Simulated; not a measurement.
Method: DFT PBE, scalar-relativistic, plane waves, PAW. Settings: cutoff 420 eV, Γ-centred meshes spaced at most about 0.3 Å⁻¹, and about 0.25 Å⁻¹ or finer for metals (2π included), Gaussian smearing. No spin polarisation.

Each guess is relaxed in cell and atoms at zero pressure, on a coarse mesh first where it starts far from rest and then on a converged one. The steps can't lower the symmetry of the start, but it can rise. Energies are static (0 K, no zero-point motion).

Two unrelaxed guesses for BeCd2S2:

A.

```cif
data_structure
_symmetry_space_group_name_H-M 'I4/mmm'
_symmetry_Int_Tables_number 139
_cell_length_a 4.2773
_cell_length_b 4.2773
_cell_length_c 10.6400
_cell_angle_alpha 90.000
_cell_angle_beta 90.000
_cell_angle_gamma 90.000
_cell_volume 194.66
loop_
_atom_site_label
_atom_site_type_symbol
_atom_site_symmetry_multiplicity
_atom_site_Wyckoff_symbol
_atom_site_fract_x
_atom_site_fract_y
_atom_site_fract_z
_atom_site_occupancy
Be1 Be 2 a 0.00000 0.00000 0.00000 1
Cd1 Cd 4 e 0.00000 0.00000 0.37580 1
S1 S 4 d 0.00000 0.50000 0.25000 1
```

B.

```cif
data_structure
_symmetry_space_group_name_H-M 'P-6m2'
_symmetry_Int_Tables_number 187
_cell_length_a 4.1199
_cell_length_b 4.1199
_cell_length_c 8.0563
_cell_angle_alpha 90.000
_cell_angle_beta 90.000
_cell_angle_gamma 120.000
_cell_volume 118.42
loop_
_atom_site_label
_atom_site_type_symbol
_atom_site_symmetry_multiplicity
_atom_site_Wyckoff_symbol
_atom_site_fract_x
_atom_site_fract_y
_atom_site_fract_z
_atom_site_occupancy
Be1 Be 1 e 0.66667 0.33333 0.00000 1
Cd1 Cd 2 g 0.00000 0.00000 0.70553 1
S1 S 1 f 0.66667 0.33333 0.50000 1
S2 S 1 c 0.33333 0.66667 0.00000 1
```

Question: Where do they end, and which end is lower?

Answer: B ends lower, by 0.75 eV/atom. A: I4/mmm at 19.5 Å³/atom → I4/mmm at 22.3 Å³/atom; B: P-6m2 at 23.7 Å³/atom → P-6m2 at 26.1 Å³/atom. Counting S atoms around Be and Cd (those within 1.25 times the shortest such distance or 1.15 times the sum of covalent radii; the shortest distance is added where it is long for a bond), the end of A has Be 8 from 3.7 Å, Cd 4 and the end of B has Be 3, Cd 3. End of A. Conventional cell: a = 4.324 Å, c = 11.924 Å. Around Be lie 8 Cd at 3.35 Å and 8 S at 3.68 Å; Cd has 4 S at 2.70 Å, 1 Cd at 2.74 Å and 4 Be at 3.35 Å; around S lie 4 Cd at 2.70 Å, 4 S at 3.06 Å and 4 Be at 3.68 Å. End of B. Conventional cell: a = 3.534 Å, c = 12.060 Å. Around Be lie 3 S at 2.04 Å; around Cd lie 3 S at 2.70 Å; S on its first site has 6 Cd at 2.70 Å; 1 more site not described.

Ends held by symmetry can be saddle points. Neither end is the lowest form computed: that has space group P6_3/mmc (No. 194) and lies 16 meV/atom below the better end. Weakly bound directions are ill-defined at this level, which has no dispersion term (P-6m2), and this can change margins and order among such cells. Some types were kept out of the candidates beforehand, so the set may lack a known form.
